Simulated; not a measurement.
# N started midway between two neighbours in wurtzite GaN, 97 atoms, charge +1

Computed with an electronic-structure code, DFT, PBEsol, PAW, plane waves.

Command:

```sh
dft run in.yaml --threads 8 --pin off --max-ram 118750MiB --runs-dir r --events-out ev --progress --plain --backend cuda --devices 0, --max-vram 170GiB
```

The input less its lattice and atoms:

```yaml
crystal:
  symmetry: { detect: false }
kpoints:
  mp_grid: { grid: [1, 1, 1], shift: [0.25, 0.25, 0.25] }
hamiltonian:
  xc: pbesol
total_charge: 1
scf:
  occupations: { method: fermi_dirac, width: 0.01 }
relax:
  f_tol: 0.03
  max_steps: 80
  escape_saddle: false
  adjacent_minimum: "off"
output:
  forces: true
  eigenvalues: true
  populations: true
  charged_corrections: { epsilon: 9.5 }
```

Start:

```xyz
97
Lattice="9.5482 0.0000 0.0000 0.0000 11.0254 0.0000 0.0000 0.0000 10.3712" Properties=species:S:1:pos:R:3 pbc="T T T"
Ga    1.5917    0.9006    2.5844
Ga    1.6027    0.9335    7.7823
Ga    9.5147    3.6586    2.5882
Ga    0.0041    3.6646    7.7879
Ga    4.7549    0.9048    2.5890
Ga    4.7509    0.8700    7.7763
Ga    3.2057    3.6753    2.5591
Ga    3.2038    3.6311    7.8277
Ga    1.6281    6.4477    2.5982
Ga    1.6197    6.4172    7.7977
Ga    9.5218    9.1839    2.5980
Ga    9.5218    9.1950    7.7443
Ga    7.9706    0.9222    2.5920
Ga    7.9426    0.9355    7.7718
Ga    6.3879    3.6501    2.5683
Ga    6.3640    3.6881    7.8022
Ga    4.7765    6.4566    2.5799
Ga    4.7801    6.4317    7.7547
Ga    3.2076    9.1968    2.5912
Ga    3.1871    9.1951    7.7818
Ga    7.9615    6.4456    2.6032
Ga    7.9765    6.4316    7.7612
Ga    6.3867    9.1669    2.5866
Ga    6.3451    9.1817    7.7681
Ga    9.5407    1.8314    5.1751
Ga    9.5367    1.8645   10.3423
Ga    3.1407    1.8549    5.1913
Ga    3.2095    1.8353   10.3582
Ga    1.5464    4.5744    5.2237
Ga    1.6021    4.6292   10.3676
Ga    0.0068    7.3563    5.1666
Ga    0.0125    7.3532   10.3559
Ga    6.3570    1.8051    5.1991
Ga    6.3547    1.8299   10.3459
Ga    4.7900    4.0500    5.3633
Ga    4.7374    4.6356   10.3458
Ga    3.1807    7.3622    5.1790
Ga    3.1910    7.3393    0.0020
Ga    1.5955   10.0843    5.1737
Ga    1.5967   10.1210    0.0079
Ga    7.9584    4.5830    5.1727
Ga    7.9459    4.6033   10.3532
Ga    6.3391    7.3613    5.1690
Ga    6.3763    7.3787   10.3456
Ga    4.7492   10.1327    5.1939
Ga    4.7621   10.0841   10.3541
Ga    7.9817   10.1079    5.1649
Ga    7.9882   10.1129   10.3620
N     9.5293    1.8309    1.9308
N     0.0253    1.8381    7.1261
N     3.1696    1.8467    1.9959
N     3.2002    1.8482    7.1217
N     1.5871    4.5924    1.9529
N     1.5865    4.5901    7.1412
N     0.0069    7.3537    1.9400
N     0.0117    7.3593    7.1473
N     6.3757    1.8521    1.9309
N     6.3759    1.8572    7.1196
N     4.7819    4.5897    1.9743
N     4.7861    4.5628    7.1523
N     3.1833    7.3520    1.9558
N     3.2033    7.3485    7.1508
N     1.5772   10.1014    1.9930
N     1.6001   10.1276    7.1210
N     7.9596    4.5792    1.9248
N     7.9515    4.5763    7.1422
N     6.3593    7.3087    1.9148
N     6.3025    7.3134    7.1388
N     4.7899   10.1050    1.9584
N     4.7575   10.1477    7.1246
N     7.9531   10.0833    1.9804
N     7.9825   10.1266    7.1696
N     1.5971    0.9339    4.5454
N     1.5979    0.9244    9.6866
N     0.0044    3.6654    4.5159
N     9.5478    3.6705    9.7553
N     4.7578    0.9239    4.5147
N     4.7575    0.9368    9.7366
N     3.1981    3.6875    4.5699
N     3.1769    3.6739    9.7292
N     1.5921    6.4187    4.5508
N     1.6026    6.4258    9.7278
N     9.5320    9.1935    4.5419
N     0.0099    9.1557    9.7100
N     7.9514    0.8896    4.5481
N     7.9554    0.8911    9.7591
N     6.3885    3.7014    4.5479
N     6.3700    3.6900    9.7114
N     4.7887    6.9716    4.3737
N     4.7968    6.4340    9.7081
N     3.1620    9.1902    4.5271
N     3.1735    9.2042    9.7490
N     7.9588    6.4231    4.5357
N     7.9409    6.3989    9.6934
N     6.3672    9.1876    4.5433
N     6.3997    9.1922    9.7362
N     4.7596    5.5014    4.8593
```

Steps:

| step | energy less the first (eV) | largest force component (eV/Å) |
| --- | --- | --- |
| start | 0.000 | 17.065 |
| 1 | -3.383 | 8.918 |
| 2 | -4.936 | 1.048 |
| 3 | -5.075 | 0.730 |
| 4 | -5.179 | 0.805 |
| 5 | -5.344 | 1.033 |
| 6 | -5.426 | 2.319 |
| 7 | -5.794 | 0.935 |
| 8 | -5.866 | 0.237 |
| 9 | -5.887 | 0.298 |
| 10 | -5.918 | 0.715 |
| 11 | -5.934 | 0.220 |
| 12 | -5.948 | 0.039 |
| 13 | -5.949 | 0.018 |

End:

```
Ga N
1.0
     9.54824    0.00000    0.00000
     0.00000   11.02535    0.00000
     0.00000    0.00000   10.37124
Ga N
48 49
Direct
  0.16638 0.08103 0.24969
  0.16457 0.08249 0.75136
  0.99898 0.33280 0.25029
  0.99791 0.33305 0.75028
  0.50004 0.08225 0.25011
  0.49947 0.08318 0.75062
  0.33062 0.32940 0.24844
  0.32804 0.33047 0.75163
  0.17140 0.58202 0.25018
  0.16210 0.58136 0.75577
  0.00181 0.83227 0.25024
  0.00007 0.83286 0.75124
  0.83483 0.08355 0.24906
  0.83343 0.08362 0.75071
  0.66601 0.33143 0.24896
  0.66701 0.33136 0.74994
  0.51350 0.57848 0.21888
  0.49820 0.58273 0.74630
  0.33669 0.82999 0.25102
  0.33252 0.83707 0.75592
  0.83643 0.58308 0.24776
  0.83263 0.58246 0.74869
  0.67021 0.83565 0.24766
  0.66670 0.83610 0.74980
  0.99995 0.16860 0.50028
  0.00008 0.16641 0.00023
  0.32755 0.15726 0.50082
  0.33275 0.16425 0.00008
  0.16284 0.41460 0.50071
  0.16543 0.41508 0.00181
  0.00103 0.66664 0.50092
  0.00069 0.66616 0.00149
  0.66684 0.16349 0.49959
  0.66696 0.16527 0.00019
  0.48685 0.38589 0.50511
  0.49916 0.41243 0.99437
  0.31345 0.67500 0.51975
  0.33411 0.66611 0.99760
  0.16604 0.91541 0.50103
  0.16678 0.91587 0.00245
  0.82814 0.41677 0.49968
  0.83276 0.41602 0.99958
  0.69009 0.68728 0.50205
  0.67096 0.66855 0.99184
  0.50119 0.91701 0.50103
  0.50121 0.91683 0.00148
  0.84000 0.92345 0.50055
  0.83533 0.91695 0.99958
  0.00125 0.16657 0.18819
  0.99955 0.16701 0.68833
  0.33308 0.16357 0.18761
  0.33171 0.16455 0.68871
  0.16627 0.41564 0.18968
  0.16474 0.41668 0.68869
  0.00436 0.66551 0.18937
  0.99910 0.66615 0.68846
  0.66705 0.16503 0.18830
  0.66617 0.16548 0.68761
  0.49857 0.41004 0.18332
  0.49698 0.41295 0.68949
  0.33987 0.66339 0.18806
  0.32728 0.66950 0.70191
  0.16951 0.91379 0.19026
  0.16620 0.91622 0.68908
  0.83210 0.41622 0.18822
  0.83110 0.41644 0.68723
  0.67662 0.67119 0.17868
  0.66565 0.66833 0.68539
  0.50152 0.91552 0.18947
  0.49911 0.91653 0.68870
  0.83717 0.91729 0.18738
  0.83472 0.91720 0.68819
  0.16180 0.07894 0.43768
  0.16571 0.08177 0.93907
  0.99540 0.33473 0.43831
  0.99913 0.33293 0.93837
  0.49834 0.08226 0.43841
  0.50008 0.08273 0.93845
  0.32003 0.32022 0.43619
  0.33061 0.33103 0.93821
  0.16649 0.58203 0.43958
  0.16644 0.58161 0.94203
  0.00070 0.83198 0.43871
  0.00101 0.83215 0.93896
  0.83508 0.08690 0.43704
  0.83374 0.08321 0.93828
  0.66201 0.33120 0.43765
  0.66730 0.33154 0.93704
  0.55367 0.59693 0.40317
  0.50203 0.58179 0.93648
  0.33527 0.83065 0.44059
  0.33422 0.83393 0.94226
  0.83621 0.58376 0.43681
  0.83561 0.58218 0.93586
  0.67344 0.84595 0.43602
  0.66770 0.83535 0.93641
  0.45470 0.55627 0.47113
```

The run converged.

Time: 15 s of wall time on one NVIDIA GB200 with 8 processor threads, on a host shared with other runs; peak host memory 2 GiB.

Task: How much energy did the relaxation gain, and which atom moved most?

Result: 5.95 eV in 13 steps, from a start with small random displacements (neighbours that lie too close to an added atom are first pushed off); atom 97 (N) moved 0.76 Å, the median atom 0.04 Å (drift of the whole cell removed).

The run had no spin, and a state with a moment may lie lower. The one k point has no symmetry partners, which can distort the end along one axis.
